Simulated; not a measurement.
All numbers below come from DFT PBE, scalar-relativistic, plane waves, PAW. Cutoff 420 eV, Γ-centred 6×6×6 mesh (12-atom cell), Gaussian smearing of 0.10 eV, collinear spin.

The zero of energy is the elements' standard structures at the same level; no fitted shifts are applied.

Task: Suggest a trial structure for a trigonal metal made of Mo, Te and V, with a formation energy near −0.15 eV/atom and a density near 6.5 g/cm³, in a cell of 12 atoms.

Result: VTe8Mo3, space group P-3m1 (No. 164). V is surrounded by 6 Te at 2.70 Å; Te on a site of symmetry m is surrounded by 1 V at 2.70 Å and 2 Mo at 2.75 Å; Te on a site of symmetry 3m is surrounded by 3 Mo at 2.74 Å; around Mo lie 6 Te at 2.74–2.75 Å.

```xyz
12
Lattice="7.0804 0.0000 0.0000 -3.5402 6.1318 0.0000 0.0000 0.0000 7.9413" Properties=species:S:1:pos:R:3 pbc="T T T"
V     0.0000    0.0000    0.0000
Te    5.3429    1.0032    6.1285
Te    3.5402    4.1255    6.1285
Te    1.7375    1.0032    6.1285
Te    0.0000    4.0879    6.1105
Te    3.5402    2.0439    1.8308
Te    1.8027    5.1287    1.8128
Te    0.0000    2.0063    1.8128
Te   -1.8027    5.1287    1.8128
Mo    3.5402    0.0000    0.0000
Mo    1.7701    3.0659    0.0000
Mo   -1.7701    3.0659    0.0000
```

* Volume per atom: 28.7 Å³
* Density: 6.5 g/cm³
* Energy over the elements: −0.15 eV/atom
* Gap on the 6×6×6 mesh of the 12-atom cell: 0 eV (a metal)
* Net moment per atom: 0.00 μB
* Moment by site: V 0.5; Mo -0.1 (×3) μB

It was reached by relaxing an invented guess, and it needn't be the stable form of this composition. Other answers may fit too; this one was computed.

No dispersion correction is applied, so the spacing and binding between layers, chains or molecules are poorly described. These runs have no spin–orbit coupling, which can matter for Te. The reference form of Te is held partly by dispersion forces, which this level lacks. Another magnetic order may lie lower. A structure relaxed within its symmetry needn't be a true minimum. Site moments count only spheres around the atoms; the net moment includes the space between them.

Wall times with 12 atoms in the input, where recorded: PBE single point, 2 min; PBE cell relaxation, 30 min. They ran on 4 threads of Intel Xeon at 2.5 GHz (Skylake/Cascade Lake). Launch command: `dft run input.yaml --threads 4 --pin off --max-ram 8192MiB --backend cpu --events-out ev --progress --plain --runs-dir out`. This isn't a like-for-like benchmark. The hosts were shared, and the program was a development build.
